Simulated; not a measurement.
These are results of an electronic-structure code, DFT PBE, scalar-relativistic, plane waves, PAW, and for the lanthanide a 4f-in-core norm-conserving potential, not measurements. Settings: cutoff 630 eV, Γ-centred meshes spaced at most about 0.3 Å⁻¹, and about 0.25 Å⁻¹ or finer for metals (2π included), Gaussian smearing. No spin polarisation.

Each guess is relaxed in cell and atoms at zero pressure, on a coarse mesh first where it starts far from rest and then on a converged one. The steps can't lower the symmetry of the start, but it can rise. Energies are static (0 K, no zero-point motion).

Two unrelaxed guesses for Dy2BiP3:

A.

```xyz
6
Lattice="4.5959 0.0000 0.0000 -2.2980 3.9802 0.0000 0.0000 0.0000 10.0120" Properties=species:S:1:pos:R:3 pbc="T T T"
Dy    0.0000    2.6535    2.5197
Dy    0.0000    2.6535    7.4923
Bi    2.2980    1.3267    0.0000
P     2.2980    1.3267    5.0060
P     0.0000    0.0000    0.0000
P     0.0000    0.0000    5.0060
```

B.

```xyz
6
Lattice="4.8440 0.0000 0.0000 -2.4220 4.1950 0.0000 0.0000 0.0000 7.6064" Properties=species:S:1:pos:R:3 pbc="T T T"
Dy    0.0000    0.0000    5.4320
Dy    0.0000    0.0000    2.1745
Bi    0.0000    0.0000    0.0000
P     0.0000    2.7967    0.0000
P     2.4220    1.3983    0.0000
P     0.0000    0.0000    3.8032
```

Question: Where do they end, and which end is lower?

Answer: A ends lower, by 1.14 eV/atom. A: P-6m2 at 30.5 Å³/atom → P-6m2 at 22.7 Å³/atom; B: P6/mmm at 25.8 Å³/atom → P6/mmm at 38.4 Å³/atom. Counting P atoms around Bi and Dy (those within 1.25 times the shortest such distance or 1.15 times the sum of covalent radii, 1.27 where that leaves under three; a plus sign parts nearer from farther groups), the end of A has Dy 6+3, Bi 3 and the end of B has Dy 1, Bi 6. End of A. Conventional cell: a = 4.525 Å, c = 7.692 Å. Around Dy lie 6 P at 3.08 Å, 1 Dy at 3.25 Å, 3 Bi at 3.43 Å and 3 P at 3.43 Å; Bi is surrounded by 3 P at 2.61 Å and 6 Dy at 3.43 Å; around P on its first site lie 3 P at 2.61 Å and 6 Dy at 3.08 Å; 2 more sites not described. End of B. Conventional cell: a = 4.904 Å, c = 11.052 Å. Dy has 1 P at 2.49 Å and 1 Bi at 3.04 Å; around Bi lie 6 P at 2.83 Å and 2 Dy at 3.04 Å; around P on a site of symmetry -6m2 lie 3 P at 2.83 Å and 3 Bi at 2.83 Å; 1 more site not described.

Ends held by symmetry can be saddle points. Neither end is the lowest form computed: that has space group P6/mmm (No. 191) and lies 207 meV/atom below the better end. Spin–orbit coupling, which can matter for Bi, is left out. Some candidate types were left out of the draw beforehand, so a known form may be missing.

The lanthanide is trivalent by construction, without f bands, f moments or other valences.
